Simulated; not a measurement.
Calculated electric field gradients for MgH₂Se₂O₆

The cell is a refined structure from the COD, its atoms then relaxed with PBE in this cell.

```cif
data_MgH2Se2O6
_symmetry_space_group_name_H-M 'P2_1/c'
_symmetry_Int_Tables_number 14
_cell_length_a 5.5700
_cell_length_b 5.2310
_cell_length_c 10.5835
_cell_angle_alpha 90.000
_cell_angle_beta 120.811
_cell_angle_gamma 90.000
loop_
_atom_site_label
_atom_site_type_symbol
_atom_site_symmetry_multiplicity
_atom_site_Wyckoff_symbol
_atom_site_fract_x
_atom_site_fract_y
_atom_site_fract_z
Mg Mg 2 a 0.0000 0.0000 0.0000
H H 4 e 0.6975 0.4675 0.9660
Se Se 4 e 0.3190 0.1769 0.8338
O11 O 4 e 0.1511 0.4191 0.7177
O15 O 4 e 0.2708 0.2427 0.9780
O19 O 4 e 0.6829 0.2918 0.9211
```

One atom of each set is listed.

Computed with an electronic-structure code: DFT, r2SCAN, plane waves and PAW, scalar-relativistic, 500 eV cutoff, Γ-centred 4×4×3 k-points, Fermi–Dirac smearing 0.02 eV.

Conventions: |V_zz| ≥ |V_yy| ≥ |V_xx|, η = (V_xx − V_yy)/V_zz, C_Q = eQV_zz/h.

²⁵Mg: I = 5/2, Q = 199.4 mb; ²H: I = 1, Q = 2.858 mb; ¹⁷O: I = 5/2, Q = -25.58 mb. Quadrupole moments are those of Pyykkö's year-2017 table.

| site | atoms | first shell | V_zz (10²¹ V/m²) | η | C_Q (MHz) |
| --- | --- | --- | --- | --- | --- |
| Mg | 2 | 6 O at 2.05–2.15 Å | 1.05 | 0.65 | 5.05 |
| H | 4 | 1 O at 1.02 Å; also 1 O at 1.60 Å | 2.27 | 0.16 | 0.157 |
| Se | 4 | 3 O at 1.68–1.84 Å | -37.7 | 0.47 | – |
| O11 | 4 | 1 Se at 1.68 Å, 1 Mg at 2.05 Å, angle 137° | 14.21 | 0.13 | -8.79 |
| O15 | 4 | 1 Se at 1.72 Å, 1 Mg at 2.07 Å; also 1 H at 1.60 Å | 14.78 | 0.18 | -9.14 |
| O19 | 4 | 1 H at 1.02 Å, 1 Se at 1.84 Å, 1 Mg at 2.15 Å | -13.18 | 0.85 | 8.15 |

At O11 and O15 V_zz points along the shorter of its two bonds, to Se (within 3°) in each case. At H V_zz points along its bond to O (within 1°).

Se has no stable isotope with a ground-state quadrupole moment in the table, so no C_Q is given.

The largest force is 0.8 eV/Å, so the atoms aren't at the calculated equilibrium and relaxing them would move these values. The entry's hydrogen positions were far off; the other atoms hardly move on relaxation.

The run took 2.2 min of wall time (2.2 min of CPU time) and 1.3 GiB at its peak, on 1 thread of Arm Neoverse V1 (aarch64; 8 cores open to the job, memory cap 3.0 GiB, no GPU), a shared host with a load of 0.8 a core.
